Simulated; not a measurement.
Theory: DFT PBE, scalar-relativistic, plane waves, PAW. All cells share a 420 eV cutoff and Γ-centred k meshes spaced at most about 0.3 Å⁻¹ (about 0.25 or finer for metals, 2π included). No spin polarisation.

Each guess is relaxed in cell and atoms at zero pressure, on a coarse mesh first where it starts far from rest and then on a converged one. The steps can't lower the symmetry of the start, but it can rise. Energies are static (0 K, no zero-point motion).

Two unrelaxed guesses for SiB3W:

Guess 1.

```
Si B W
1.0
     3.35673    0.00000    0.00000
    -1.67837    2.90702    0.00000
     0.00000    0.00000    6.32065
Si B W
1 3 1
Cartesian
  0.0000 0.0000 0.0000
  1.6784 0.0000 0.0000
  -0.8392 1.4535 0.0000
  0.8392 1.4535 0.0000
  0.0000 0.0000 3.1603
```

Guess 2.

```
Si B W
1.0
     2.73529    0.00000    0.00000
    -1.36764    2.36883    0.00000
     0.00000    0.00000    5.54555
Si B W
1 3 1
Direct
  0.00000 0.00000 0.00000
  0.45446 0.00000 0.50000
  0.00000 0.45446 0.50000
  0.54554 0.54554 0.50000
  0.00000 0.00000 0.50000
```

Problem. Which guess leads to the lower structure, and by how much?

Solution. Guess 2 ends lower, by 1.02 eV/atom. Guess 1: P6/mmm at 12.3 Å³/atom → P6/mmm at 12.3 Å³/atom; Guess 2: P-62m at 7.2 Å³/atom → P6/mmm at 15.4 Å³/atom. The shortest distance is 1.96 Å (Si–B and B–B) in the end of guess 1 and 2.16 Å (B–W and B–B) in the end of guess 2. The end of guess 1 holds B–B nets (shortest 1.96 Å); in the end of guess 2 the shortest B–B distance is 2.16 Å, near bonding range too. End of guess 1. Conventional cell: a = 3.918 Å, c = 4.631 Å. Si has 6 B at 1.96 Å and 2 W at 2.32 Å; B is surrounded by 4 B at 1.96 Å and 2 Si at 1.96 Å; W is surrounded by 2 Si at 2.32 Å and 12 B at 3.03 Å. End of guess 2. Conventional cell: a = 4.315 Å, c = 4.785 Å. Si has 2 W at 2.39 Å; B has 4 B at 2.16 Å and 2 W at 2.16 Å; W is surrounded by 6 B at 2.16 Å and 2 Si at 2.39 Å.

Cells without such a test can be saddle points. Shaken at random and relaxed again, the end of guess 1 falls into a cell with space group P1 (No. 1), 1.43 eV/atom lower and the lowest form computed, so it is a saddle point or a shallow minimum. Even the lowest of the cells shown lies +0.78 eV/atom against the elements. Spin–orbit coupling, which can matter for W, is left out. Some candidate types were left out of the draw beforehand, so a known form may be missing.
